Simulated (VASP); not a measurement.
Input of a VASP 6.6.1 run:

The input INCAR:

```
AGGAC = 1.0
AGGAX = 1.0
ALDAC = 0.0
ALDAX = 1.0
ALGO = Normal
EDIFF = 1E-7
EDIFFG = -0.01
ENCUT = 600
GGA = B5
IBRION = 2
ISIF = 3
ISMEAR = -1
ISPIN = 2
IVDW = 13
LASPH = T
LCHARG = F
LMAXMIX = 6
LORBIT = 11
LREAL = F
LWAVE = F
MAGMOM = 3 0
NELM = 150
NSW = 60
PREC = Accurate
SIGMA = 0.05
VDW_A1 = 0.44488865
VDW_A2 = 4.0933009
VDW_S6 = 1.0
VDW_S8 = 2.34076671
```

KPOINTS

```
k-points
0
Gamma
  5 5 5
```

The input POSCAR:

```
NdTe
1.0
    0.0000000000      3.4449896100      3.4449896100
    3.4449896100      0.0000000000      3.4449896100
    3.4449896100      3.4449896100      0.0000000000
Nd Te
1 1
Direct
    0.0000000000      0.0000000000      0.0000000000
    0.2500000000      0.2500000000      0.2500000000
```

Potentials or basis: VASP PAW PBE potentials, release 64 (Nd, Te).

Command:

```bash
$ cat potpaw_PBE.64/Nd/POTCAR potpaw_PBE.64/Te/POTCAR > POTCAR
$ mpirun -np 1 vasp_std > vasp.out
```

(1) What does it give for the band gap on the k mesh?

(2) Estimate the relaxed volume.

## Answers

(1) none (metal or under the smearing width).

(2) 47.83 Å³/atom.

Caveat: the magnetic or orbital state may not be the lowest; the electronic state changed during the relaxation; the volume moved by over 15 % at a fixed basis, so the end points are rough; the PAW data sets were made with another functional, which shifts forces and pressure a little; spin-orbit coupling is left out, which moves the levels of the heavy elements; without U or exact exchange the f levels are misplaced, which can close gaps and shift moments and volumes; pairwise dispersion overbinds metals, which lowers pressure and volume.

The BLYP+D4 cell relaxation behind this (2 atoms in its input) needed 6.4 min of wall time on one MPI rank of Intel Xeon Platinum 8488C (Sapphire Rapids). The host was shared with other jobs.
